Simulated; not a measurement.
Computed with DFT PBE, scalar-relativistic, plane waves, PAW. All cells share a 420 eV cutoff and Γ-centred k meshes spaced at most about 0.3 Å⁻¹ (about 0.25 or finer for metals, 2π included). No spin polarisation.

These are static total energies at zero pressure.

Two forms of Mg₂Cd₃Se₅ were relaxed alike.

A.

```yaml
crystal:
  lattice:
    - [-1.99826, 1.99826, 14.16240]
    - [1.99826, -1.99826, 14.16240]
    - [1.99826, 1.99826, -14.16240]
  atoms:
    - { symbol: Mg, position: [0.70129, 0.70129, 0.00000] }
    - { symbol: Mg, position: [0.29872, 0.29872, 0.00000] }
    - { symbol: Cd, position: [0.89802, 0.89802, 0.00000] }
    - { symbol: Cd, position: [0.50000, 0.50000, 0.00000] }
    - { symbol: Cd, position: [0.10197, 0.10197, 0.00000] }
    - { symbol: Se, position: [0.00000, 0.00000, 0.00000] }
    - { symbol: Se, position: [0.60297, 0.60297, 0.00000] }
    - { symbol: Se, position: [0.20239, 0.20239, 0.00000] }
    - { symbol: Se, position: [0.79761, 0.79761, 0.00000] }
    - { symbol: Se, position: [0.39703, 0.39703, 0.00000] }
```

B.

```yaml
crystal:
  lattice:
    - [1.99849, 1.15383, 16.31351]
    - [-1.99849, 1.15383, 16.31351]
    - [0.00000, -2.30766, 16.31351]
  atoms:
    - { symbol: Mg, position: [0.10045, 0.10045, 0.10045] }
    - { symbol: Mg, position: [0.89955, 0.89955, 0.89955] }
    - { symbol: Cd, position: [0.70091, 0.70091, 0.70091] }
    - { symbol: Cd, position: [0.29909, 0.29909, 0.29909] }
    - { symbol: Cd, position: [0.50000, 0.50000, 0.50000] }
    - { symbol: Se, position: [0.40213, 0.40213, 0.40213] }
    - { symbol: Se, position: [0.00000, 0.00000, 0.00000] }
    - { symbol: Se, position: [0.59787, 0.59787, 0.59787] }
    - { symbol: Se, position: [0.20116, 0.20116, 0.20116] }
    - { symbol: Se, position: [0.79884, 0.79884, 0.79884] }
```

Question: Which placement of the atoms is lower in energy, and by how much?

Answer: They are level within the accuracy (2 meV/atom apart, with A the lower in these runs). The two share one framework of sites and differ in which element sits where. A has Mg and Cd ordered on rock salt sites, space group I4/mmm (No. 139), 22.6 Å³/atom and no gap on its mesh; B has Mg and Cd ordered on rock salt sites, space group R-3m (No. 166), 22.6 Å³/atom and a gap of 0.31 eV. Counting Se atoms around Cd and Mg (those within 1.25 times the shortest such distance or 1.15 times the sum of covalent radii, 1.27 where that leaves under three), A and B both have Mg 6, Cd 6. Both come from invented guesses.

For metals, differences of a few meV/atom aren't resolved. Kohn–Sham gaps at this level usually fall short of measured ones. The zero gap of I4/mmm may come from the functional, which often closes small gaps. Cells relaxed within their symmetry can be saddle points.
